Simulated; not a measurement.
Method: DFT PBE, scalar-relativistic, plane waves, PAW. All cells share a 420 eV cutoff and Γ-centred k meshes spaced about 0.3 Å⁻¹ or finer (0.25 for metals, 2π included). No spin polarisation.

All energies are static (0 K, no zero-point motion).

Two relaxed structures of ZrGa2SiTe2:

A.

Space group Cm (No. 8). a = 15.464 Å, b = 4.082 Å, c = 5.902 Å, α = 90.00°, β = 91.28°, γ = 90.00°
```
atom  site  symmetry       x       y       z
  Zr    2a         m  0.2731  0.5000  0.4224
  Ga    2a         m  0.2025  0.0000  0.1157
  Ga    2a         m  0.3031  0.5000  0.9296
  Si    2a         m  0.2253  0.0000  0.6943
  Te    2a         m  0.3993  0.0000  0.6049
  Te    2a         m  0.0967  0.5000  0.2331
```

B.

Space group Pmm2 (No. 25). a = 3.946 Å, b = 4.091 Å, c = 8.965 Å, α = 90.00°, β = 90.00°, γ = 90.00°
| atom | site | symmetry | x | y | z |
| --- | --- | --- | --- | --- | --- |
| Zr | 1d | mm2 | 0.5000 | 0.5000 | 0.8417 |
| Ga | 1d | mm2 | 0.5000 | 0.5000 | 0.1748 |
| Ga | 1c | mm2 | 0.5000 | 0.0000 | 0.5976 |
| Si | 1c | mm2 | 0.5000 | 0.0000 | 0.3239 |
| Te | 1a | mm2 | 0.0000 | 0.0000 | 0.9690 |
| Te | 1b | mm2 | 0.0000 | 0.5000 | 0.5930 |

Question: Which form is favoured at zero pressure, and by what margin per atom?

Answer: A is lower, by 18 meV/atom. A has space group Cm (No. 8), 31.0 Å³/atom and a gap of 0.08 eV on its mesh; B has space group Pmm2 (No. 25), 24.1 Å³/atom and no gap. Counting Si or Te atoms around Ga and Zr (for each partner element, those within 1.25 times its shortest distance or 1.15 times the sum of covalent radii, where it is the nearest in units of that sum or under 1.3; a plus sign parts groups by distance over the sum of covalent radii; a slash parts the counts of unlike sites), A has Zr 5, Ga 3/4+1 and B has Zr 6, Ga 2/5. Both come from trial cells of a structure search, whose lowest cell (P-3m1, 26.6 Å³/atom) lies 126 meV/atom below the lower of the two.

For metals, differences of a few meV/atom aren't resolved. Weakly bound directions are ill-defined at this level, which has no dispersion term (Cm), and this can change margins and order among such cells. These runs have no spin–orbit coupling, which can matter for Te. Kohn–Sham gaps at this level usually fall short of measured ones. The missing spin–orbit coupling can work the other way here. Trial moments fell under 0.15 μB along the way in Pmm2; another start might hold them. Small gaps are read on the mesh alone, and bands can cross between its points. Cells relaxed within their symmetry can be saddle points. Some candidate types were left out of the draw beforehand, so a known form may be missing.

Wall time of the runs with 6 atoms in the input, where recorded: PBE single point, 42 s; PBE cell relaxation (3 runs), 2.5 to 15 min each. They ran on one thread of Arm Neoverse V1. Launch command: `dft run input.yaml --threads 1 --pin off --max-ram 2560MiB --backend cpu --events-out ev --progress --plain --runs-dir out`. Each time covers all that its run computed. The hosts were shared, and the program was a development build.
